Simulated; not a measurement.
## What DFT gives for Cs2SnI6

```
Sn Cs I
1.0
     0.00000    5.89474    5.89474
     5.89474    0.00000    5.89474
     5.89474    5.89474    0.00000
Sn Cs I
1 2 6
Direct
  0.00000 0.00000 0.00000
  0.25000 0.25000 0.25000
  0.75000 0.75000 0.75000
  0.75500 0.24500 0.24500
  0.24500 0.75500 0.24500
  0.24500 0.75500 0.75500
  0.75500 0.24500 0.75500
  0.24500 0.24500 0.75500
  0.75500 0.75500 0.24500
```

The numbers come from plane-wave PAW DFT: r2SCAN, no spin polarisation, 500 eV, 5×5×5 Γ-centred k points, fermi-dirac occupations (width 0.1 eV). Nothing was relaxed.

Question: Are the atoms at rest?

Answer: Nearly at rest: the largest force is 0.031 eV/Å.

Question: What is the formation energy?

Answer: -1.08 eV an atom against the elements' usual phases (free molecules for gases, crystals otherwise, with no correction for O₂ or N₂), so it is bound against them; other compounds may still compete. Relaxing would lower it.

Question: Give the Bader charges.

Answer: Bader charges in e: Cs +0.85, Sn +1.33, I -0.51. In the mean Sn gives up most and I takes most.

Question: Is there a gap?

Answer: Counting bands on this mesh leaves a gap of 0.39 eV, but it is narrow, so a finer mesh and a narrower smearing would have to settle it.

Origin: a known structure type with other elements, at an estimated volume, so it need not be a known compound. Caveats: the gap is not wide against the smearing.

Time and hardware: the run behind this (9 atoms in its input) took 2.8 min of wall time on one thread (processor not recorded). The program was a development build.
